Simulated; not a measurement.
**Hf3Si2: from a guess to a relaxed structure**

Level of theory: DFT PBE, scalar-relativistic, plane waves, PAW. Cutoff 420 eV, Gaussian smearing, Γ-centred meshes. Cell and atoms relax first on a coarse mesh and then on a finer one. In between, the cell is made exact in the group found at 0.06 Å. In metals the finer mesh still leaves noise of several meV/atom or more. The steps can't lower the symmetry of their start. No spin polarisation.

A trial structure of Hf3Si2 was built thus: random cell by space group and Wyckoff sites (P6/mmm, No. 191). Lengths were set from tabulated atomic sizes, so they are only a guess.

```xyz
5
Lattice="4.0317 0.0000 0.0000 -2.0158 3.4915 0.0000 0.0000 0.0000 6.5517" Properties=species:S:1:pos:R:3 pbc="T T T"
Hf    0.0000    2.3277    0.0000
Hf    2.0158    1.1638    0.0000
Hf    0.0000    0.0000    3.2758
Si    0.0000    2.3277    3.2758
Si    2.0158    1.1638    3.2758
```

Energies over the elements count from the elements' standard structures at the same level, with no fitted energy shifts.

Task: Where does the relaxation end?

Result: The symmetry stays P6/mmm (No. 191). The volume per atom grows by 15.3 %, from 18.4 to 21.3 Å³. The shortest distance goes from 2.33 Å (Hf–Si, Hf–Hf and Si–Si) to 2.57 Å (Hf–Si). The ratio c/a of the conventional cell changes by a factor of 0.65. The energy falls by about 1.9 eV/atom (the start's value is from the coarse mesh). Conventional cell: a = 4.890 Å, c = 5.134 Å. Around Hf on a site of symmetry -6m2 lie 2 Si at 2.57 Å and 3 Hf at 2.82 Å; around Hf on a site of symmetry 6/mmm lie 6 Si at 2.82 Å; Si has 2 Hf at 2.57 Å, 3 Hf at 2.82 Å and 3 Si at 2.82 Å.

```cif
data_structure
_symmetry_space_group_name_H-M 'P6/mmm'
_symmetry_Int_Tables_number 191
_cell_length_a 4.8899
_cell_length_b 4.8899
_cell_length_c 5.1337
_cell_angle_alpha 90.000
_cell_angle_beta 90.000
_cell_angle_gamma 120.000
_cell_volume 106.31
loop_
_atom_site_label
_atom_site_type_symbol
_atom_site_symmetry_multiplicity
_atom_site_Wyckoff_symbol
_atom_site_fract_x
_atom_site_fract_y
_atom_site_fract_z
_atom_site_occupancy
Hf1 Hf 2 c 0.33333 0.66667 0.00000 1
Hf2 Hf 1 b 0.00000 0.00000 0.50000 1
Si1 Si 2 d 0.33333 0.66667 0.50000 1
```

Task: How does it come out in energy, and is it a metal?

Result: The energy over the elements is +0.48 eV/atom and the gap on the 12×12×8 mesh of the 5-atom cell is 0 eV (a metal).

A positive value: parting into the elements would lower its energy.

The last run used Gaussian smearing of 0.10 eV. Spin–orbit coupling, which can matter for Hf, is left out. Symmetry constrained the relaxation, so the result can be a saddle point. In all, the 3 runs took 3 min on 1 thread of Arm Neoverse V2, on a shared host. Another cell of Hf3Si2 relaxed alike, in P-3m1, lies 0.82 eV/atom lower, so this cell isn't the stable form at this level.
